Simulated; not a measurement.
Input

```yaml
crystal:
  lattice:
    - [14.0, 0.0, 0.0]
    - [0.0, 14.4, 0.0]
    - [0.0, 0.0, 14.8]
  atoms:
    - { symbol: V, position: [0.5, 0.5, 0.5], spin: 3.0 }
  symmetry: { detect: false, time_reversal: true }
hamiltonian:
  xc: pbesol
  pseudopotentials:
    kind: paw
    paw:
      V: "pseudopotentials/V.paw"
basis:
  ecutwfc: 420
  fft_grid_basis: typed
kpoints:
  mp_grid: { grid: [1, 1, 1], shift: [0, 0, 0] }
magnetization:
  spin_polarized: true
scf:
  occupations: { method: fermi_dirac, width: 0.01 }
```

Output

```
Warning: the record states the generating functional pbe (its physics header spells it `PBE`), which answers neither for hamiltonian.xc's functional nor for the pbesol family's — results may be inconsistent (PPs are generated against a specific XC)
Engine: dft, aarch64-unknown-linux-gnu
Pseudopotentials: kind: paw
Pseudopotential: V, paw, valence charge 13, recommended cutoff 420 eV (normal) 
Functional definition: PBEsol
  exchange = pbesol_x
  correlation = pbesol_c
Crystal: 1 atoms, lattice volume = 2983.680 Å³
Basis set: ecut = 420 eV, 58327 PW (Γ)
Bands: 12, of which v1, the nominal top of the filled ones, is band 7 counted from 1 (6 counted from 0)
Symmetry: 1 space group operations
k-points: 1
Non-local potential: V, projectors of the file, l = 0: 3, l = 1: 2, l = 2: 3, l = 3: 1
PAW form: soft (Blöchl's): semilocal exchange-correlation on the pseudo side does not see the compensation charge
PAW frozen core: V, regenerated for the run's functional, and the local potential with it (the file was generated under x = pbe(κ = 0.804, μ = 0.2195149727645171), c = pbe(β = 0.06672455060314922))
PAW one-centre angular grid: V, 590 points (default); XC on 64 Gauss nodes
Initial density: superposition of atomic densities (neutral atoms: chi_scale 0, normalization atom)
Starting moments: Σ|m| = 3 μB on 1 of 1 site
Initial wavefunctions: pseudopotential atomic-orbital guess
Functional: x = pbesol(κ = 0.804, μ = 0.12345679012345678), c = pbesol(β = 0.046)
SCF iter   1: F=—  HF=-2878.051175 eV  |F-HF|=—  |Δ(HF+E_count)|=         —  Δρ=1.07e-2 (↑1.07e-2 ↓2.36e-3)  dr2=3.93e0  dr2_m=9.60e-1  M=4.929 μB ∫|m|=4.934 μB  β_m=0.30  ethr=3.10e-3  ⟨swp⟩=5.5  Hψ=164  notcnv=0
Mixer restart at iter 1: flushing history
spin=Collinear: Resta preconditioning applied to the charge; magnetization (m = ρ↑ − ρ↓) channel mixes plain (no charge-response kernel on spin).
SCF iter   2: F=—  HF=-2878.811578 eV  |F-HF|=—  |Δ(HF+E_count)|=   7.60e-1  Δρ=1.46e-3 (↑1.46e-3 ↓1.36e-3)  dr2=5.29e-2  dr2_m=2.33e-2  M=4.233 μB ∫|m|=4.237 μB  β_m=0.30  ethr=3.10e-3  ⟨swp⟩=4.0  Hψ=84  notcnv=0  defer=2
SCF iter   3: F=—  HF=-2878.776119 eV  |F-HF|=—  |Δ(HF+E_count)|=   3.55e-2  Δρ=2.20e-3 (↑2.20e-3 ↓1.21e-3)  dr2=1.44e-1  dr2_m=6.94e-2  M=4.615 μB ∫|m|=4.619 μB  β_m=0.25  ethr=4.07e-4  ⟨swp⟩=3.5  Hψ=58  notcnv=0  defer=2
SCF iter   4: F=—  HF=-2879.107698 eV  |F-HF|=—  |Δ(HF+E_count)|=   3.32e-1  Δρ=1.04e-3 (↑1.04e-3 ↓9.08e-4)  dr2=1.92e-2  dr2_m=2.09e-2  M=4.990 μB ∫|m|=4.993 μB  β_m=0.35  ethr=4.07e-4  ⟨swp⟩=4.0  Hψ=63  notcnv=0  defer=2
SCF iter   5: F=—  HF=-2879.149691 eV  |F-HF|=—  |Δ(HF+E_count)|=   4.20e-2  Δρ=3.79e-3 (↑3.79e-3 ↓4.69e-4)  dr2=4.95e-1  dr2_m=1.14e-1  M=5.000 μB ∫|m|=5.003 μB  β_m=0.83  ethr=1.48e-4  ⟨swp⟩=6.0  Hψ=108  notcnv=0  defer=1  recentre
SCF iter   6: F=—  HF=-2878.730870 eV  |F-HF|=—  |Δ(HF+E_count)|=         —  Δρ=6.10e-3 (↑6.10e-3 ↓1.04e-3)  dr2=1.28e0  dr2_m=3.03e-1  M=5.000 μB ∫|m|=5.003 μB  β_m=0.83  ethr=1.48e-4  ⟨swp⟩=4.0  Hψ=81  notcnv=0  defer=1
Mixer restart at iter 6: flushing history
SCF iter   7: F=—  HF=-2880.319302 eV  |F-HF|=—  |Δ(HF+E_count)|=    1.59e0  Δρ=9.19e-3 (↑9.19e-3 ↓1.23e-3)  dr2=3.18e0  dr2_m=4.56e-1  M=5.000 μB ∫|m|=5.005 μB  β_m=0.52  ethr=1.48e-4  ⟨swp⟩=7.5  Hψ=124  notcnv=0  defer=2  recentre
SCF iter   8: F=—  HF=-2879.224408 eV  |F-HF|=—  |Δ(HF+E_count)|=    1.09e0  Δρ=1.26e-3 (↑1.26e-3 ↓3.57e-4)  dr2=1.01e-2  dr2_m=1.38e-2  M=5.000 μB ∫|m|=5.004 μB  β_m=0.74  ethr=1.48e-4  ⟨swp⟩=7.0  Hψ=130  notcnv=0  defer=2
SCF iter   9: F=—  HF=-2879.312353 eV  |F-HF|=—  |Δ(HF+E_count)|=   8.79e-2  Δρ=3.85e-4 (↑3.85e-4 ↓7.40e-5)  dr2=8.55e-3  dr2_m=9.13e-4  M=5.000 μB ∫|m|=5.004 μB  β_m=0.71  ethr=7.75e-5  ⟨swp⟩=5.5  Hψ=89  notcnv=0  defer=3
SCF iter  10: F=—  HF=-2879.319517 eV  |F-HF|=—  |Δ(HF+E_count)|=   7.16e-3  Δρ=4.15e-5 (↑4.15e-5 ↓2.99e-5)  dr2=1.03e-4  dr2_m=1.82e-5  M=5.000 μB ∫|m|=5.004 μB  β_m=0.86  ethr=6.58e-5  ⟨swp⟩=4.0  Hψ=54  notcnv=0  defer=3
SCF iter  11: F=—  HF=-2879.319567 eV  |F-HF|=—  |Δ(HF+E_count)|=   5.07e-5  Δρ=2.66e-5 (↑2.66e-5 ↓2.82e-6)  dr2=3.54e-5  dr2_m=4.24e-6  M=5.000 μB ∫|m|=5.004 μB  β_m=0.77  ethr=7.96e-7  ⟨swp⟩=5.0  Hψ=67  notcnv=0  defer=3
SCF iter  12: F=—  HF=-2879.319572 eV  |F-HF|=—  |Δ(HF+E_count)|=   4.50e-6  Δρ=1.00e-5 (↑1.00e-5 ↓9.43e-7)  dr2=5.22e-6  dr2_m=5.84e-7  M=5.000 μB ∫|m|=5.004 μB  β_m=0.89  ethr=2.72e-7  ⟨swp⟩=3.5  Hψ=43  notcnv=0  defer=3
SCF iter  13: F=—  HF=-2879.319572 eV  |F-HF|=—  |Δ(HF+E_count)|=   2.53e-7  Δρ=2.00e-6 (↑2.00e-6 ↓3.63e-7)  dr2=2.31e-7  dr2_m=2.34e-8  M=5.000 μB ∫|m|=5.004 μB  β_m=0.82  ethr=4.01e-8  ⟨swp⟩=3.5  Hψ=43  notcnv=0  defer=3
SCF iter  14: F=—  HF=-2879.319572 eV  |F-HF|=—  |Δ(HF+E_count)|=   1.82e-8  Δρ=4.95e-7 (↑4.95e-7 ↓1.19e-7)  dr2=9.03e-9  dr2_m=1.88e-9  M=5.000 μB ∫|m|=5.004 μB  β_m=0.80  ethr=1.78e-9  ⟨swp⟩=2.0  Hψ=43  notcnv=0  defer=3
SCF iter  15: F=—  HF=-2879.319572 eV  |F-HF|=—  |Δ(HF+E_count)|=   6.60e-9  Δρ=2.04e-7 (↑2.04e-7 ↓3.94e-8)  dr2=5.49e-10  dr2_m=3.68e-10  M=5.000 μB ∫|m|=5.004 μB  β_m=0.90  ethr=6.95e-11  ⟨swp⟩=2.5  Hψ=44  notcnv=0  defer=3
iter 16 met the thresholds in force, and the SCF goes on: an eigenvalue changes by 2.13 meV, over its tolerance of 0.50 meV (output.eigenvalues, Limitations)
SCF iter  16: F=-2879.319572 eV  HF=-2879.319572 eV  |F-HF|=7.22e-9  |Δ(HF+E_count)|=   1.98e-8  Δρ=1.50e-6 (↑1.50e-6 ↓2.38e-8)  dr2=2.67e-8  dr2_m=1.55e-8  M=5.000 μB ∫|m|=5.004 μB  β_m=0.91  ethr=4.22e-12  ⟨swp⟩=1.0  Hψ=75  notcnv=0
iter 17 met the thresholds in force, and the SCF goes on: an eigenvalue changes by 1.56 meV, over its tolerance of 0.50 meV (output.eigenvalues, Limitations)
SCF iter  17: F=-2879.319572 eV  HF=-2879.319572 eV  |F-HF|=5.26e-9  |Δ(HF+E_count)|=  4.55e-12  Δρ=1.24e-6 (↑1.24e-6 ↓2.11e-8)  dr2=1.83e-8  dr2_m=1.05e-8  M=5.000 μB ∫|m|=5.004 μB  β_m=1.00  ethr=4.22e-12  ⟨swp⟩=1.0  Hψ=100  notcnv=0
Mixer restart at iter 17: flushing history
SCF iter  18: F=-2879.319572 eV  HF=-2879.319572 eV  |F-HF|=1.96e-9  |Δ(HF+E_count)|=  5.36e-10  Δρ=7.74e-7 (↑7.74e-7 ↓2.26e-8)  dr2=7.24e-9  dr2_m=4.17e-9  M=5.000 μB ∫|m|=5.004 μB  ethr=4.22e-12  ⟨swp⟩=1.0  Hψ=80  notcnv=0
SCF 1 converged in 18 iterations: F = -2879.319572 eV  dr2 = 7.24e-9
iteration 18: the least curvature of the free energy that was read at this close is 0.000 (0.053 in the run's own bands): near zero (its residual is 0.005), and the free energy falls along no way that was tried (none was if the reading's last walks met no value under 0.05)
the search or the solves at the SCF's close seem to have found levels that the self-consistency loop had missed (the run counts 1). By its estimate they hold under 1e-12 electrons; where the run keeps them, the occupations were computed again with them
smearing (spin ↑): bands 8 to 9 share 1.000 electrons (bands counted from 0; each is filled to between 0.5000 and 0.5000 of a full level; at each k-point the levels lie within 3.8e-6 eV, against a smearing width of 0.0100 eV). The entropy term TS of this state is 0.0139 eV
SCF converged after 18 iterations
an eigenvalue changed by more than its tolerance at an iteration that met the thresholds in force, so the SCF went on 2 times, its first undamped step at iteration 17: the last check found none over its tolerance
Magnetization: 5.0000 μB (9.0000 up, 4.0000 down)
Absolute magnetization: 5.0038 μB (∫|ρ↑−ρ↓|, with the PAW one-centre terms)
Spin contamination: 0.0000 ħ² per cell (⟨S²⟩ above its minimum at these occupations)
Per-site moments (μB) at R_I (Å): [(4.999811809367897, 5.775)]
Free energy (F): -2879.319572 eV
Harris-Foulkes:  -2879.319572 eV  (|F-HF|=1.96e-9)
Internal energy: -2879.305709 eV  (E = F + TS)
E sigma→0 (E₀):  -2879.312641 eV
Entropy (-TS):   -0.013863 eV (-13.863 meV/atom)
Fermi energy:    -2.830095 eV
--- Per-component energies (eV) ---
  E_band       = -382.609193
  E_kinetic    = 333.676899
  E_local      = -3130.856453  (includes V_loc(G=0)·N_el)
  E_nonlocal   = -30.511766
  E_hartree    = 1405.859430
  E_xc         = -123.121775
  E_vxc        = -156.394637  (∫ρ·V_xc dr)
  E_paw        = -1094.882674  (= ΣΔE_a)
  E_vpaw       = -210.241840  (= ΣTr[D̂ρ^β])
  E_aug_tail   = 0.000271  (compensation charges beyond the density's cutoff)
  E_ewald      = -239.619320
  E_core_change = 0.149679  (= ΣΔE_core)
  E_smearing   = -0.013863  (= −TS)
  E_closure    = -0.000000  (closes the sum)
  Σ components = -2879.319572   (vs F -2879.319572, Δ=0.00e0)
--- Band table (eV) ---
  k-point 0 ↑: bands = ["-66.8370", "-40.9154", "-40.9154", "-40.9153", "-4.2241", "-3.0762", "-3.0762", "-3.0762", "-2.8301", "-2.8301", "-1.1317", "-1.1305"]
  k-point 0 ↓: bands = ["-63.6324", "-37.7037", "-37.7037", "-37.7036", "-1.4033", "-0.0101", "-0.0098", "0.1831", "0.3278", "0.3280", "0.3282", "0.7231"]
```

Command:

```sh
dft run input.yaml --threads 4 --pin off --max-ram 8192MiB --backend cpu --events-out ev --progress --plain --runs-dir out
```

On 4 threads of Arm Neoverse V2 (shared host) this took about 44 s of wall time and 170 s of CPU time, with 1.6 GiB at the peak.
